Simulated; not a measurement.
ScAl, DFT, LDA, PAW with the program's default frozen-core files, scalar-relativistic, run on 1 thread of Intel(R) Xeon(R) Processor @ 2.50GHz (Skylake/Cascade Lake) on a shared host.

The structure comes from a relaxation in the same program, started in the L11 type. Whether it is a known phase or the ground state wasn't checked. The listed cell was then made from it by scaling, straining or moving an atom.

Command: `dft run input.yaml --threads 1 --pin off --max-ram 2048MiB --backend cpu --events-out ev --progress --plain --runs-dir out`

```yaml
crystal:
  lattice:
    - [1.5828569181, -0.9138628677, 4.5104015995]
    - [0.0, 1.8277257355, 4.5104015995]
    - [-1.5828569181, -0.9138628677, 4.5104015995]
  atoms:
    - { symbol: Al, position: [0.0, 0.0, 0.0] }
    - { symbol: Sc, position: [0.5252707617, 0.5, 0.4747292383] }
kpoints:
  mp_grid: { grid: [14, 14, 14] }
scf:
  occupations: { method: fermi_dirac, width: 0.05 }
hamiltonian:
  xc: lda
  pseudopotentials: { kind: paw }
output:
  forces: true
  stress: true
  eigenvalues: true
  efg: { contact_densities: true }
```

How large is the problem that the program sets up?

744 irreducible k-points, 735 plane waves at Γ, 11 bands.

About how long does it take, and how much memory does it use?

55 s of wall time for 6 SCF iterations, with a peak of 0.72 GiB. Times on shared machines scatter by tens of per cent.

And the same cell and mesh by LAPW (all electrons), asked for forces, stress, eigenvalues, on the same hardware?

5 min, peak memory 0.91 GiB.

And the same cell and mesh by all-electron PAW (datasets made for this crystal), asked for forces, stress, eigenvalues, efg, on the same hardware?

3 min, peak memory 1.1 GiB.
